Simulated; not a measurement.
Computed with an electronic-structure code, DFT PBE, scalar-relativistic, plane waves, PAW. All cells share a 420 eV cutoff and Γ-centred k meshes spaced at most about 0.3 Å⁻¹ (about 0.25 or finer for metals, 2π included). No spin polarisation.

These are static total energies at zero pressure.

Question: Order these relaxed structures of YTl4P by energy, lowest first, with the energy over the lowest of them.
A.

```
Y Tl P
1.0
     5.68272    0.00000    0.00000
    -2.84136    4.92138    0.00000
     0.00000    0.00000    5.92557
Y Tl P
1 4 1
Direct
  0.00000 0.00000 0.50000
  0.33333 0.66667 0.75316
  0.66667 0.33333 0.75316
  0.66667 0.33333 0.24684
  0.33333 0.66667 0.24684
  0.00000 0.00000 0.00000
```

B.

```
Y Tl P
1.0
     5.78344    0.00000    0.00000
    -2.89172    5.00860    0.00000
     0.00000    0.00000    5.95482
Y Tl P
1 4 1
Direct
  0.00000 0.00000 0.50000
  0.33333 0.66667 0.50000
  0.66667 0.33333 0.50000
  0.33333 0.66667 0.00000
  0.66667 0.33333 0.00000
  0.00000 0.00000 0.00000
```

C.

```
Y Tl P
1.0
     3.08134    1.77901    5.02979
    -3.08134    1.77901    5.02979
     0.00000   -3.55802    5.02979
Y Tl P
1 4 1
Direct
  0.99246 0.99246 0.99246
  0.62404 0.12658 0.62404
  0.12658 0.62404 0.62404
  0.62404 0.62404 0.12658
  0.24886 0.24886 0.24886
  0.63403 0.63403 0.63403
```

D.

```
Y Tl P
1.0
     6.59454    0.00000    0.00000
    -3.29727    5.71104    0.00000
     0.00000    0.00000    5.45075
Y Tl P
1 4 1
Direct
  0.00000 0.00000 0.00000
  0.50392 0.49608 0.00000
  0.50392 0.00784 0.00000
  0.99216 0.49608 0.00000
  0.33333 0.66667 0.50000
  0.00000 0.00000 0.50000
```

Answer: B (0 meV/atom), A (34 meV/atom), D (88 meV/atom), C (108 meV/atom). Forms: B P6/mmm; A P6/mmm; D P-6m2; C R3m. Counting Tl or Y atoms around P (for each partner element, those within 1.25 times its shortest distance or 1.15 times the sum of covalent radii, where it is the nearest in units of that sum or under 1.3; a plus sign parts groups by distance over the sum of covalent radii; the shortest distance is added where it exceeds 1.18 times the sum of covalent radii): B has P 2; A has P 2; D has P 2; C has P 9+3 from 3.0 Å. All come from invented guesses. The lowest form computed isn't among them: it has space group P1 (No. 1), 28.6 Å³/atom and lies 180 meV/atom below the best shown.

The k mesh leaves some 4 meV/atom of noise in the energy of each metallic cell. Spin–orbit coupling, which can matter for Tl, is left out. Cells relaxed within their symmetry can be saddle points. Some types were kept out of the candidates beforehand, so the set may lack a known form.
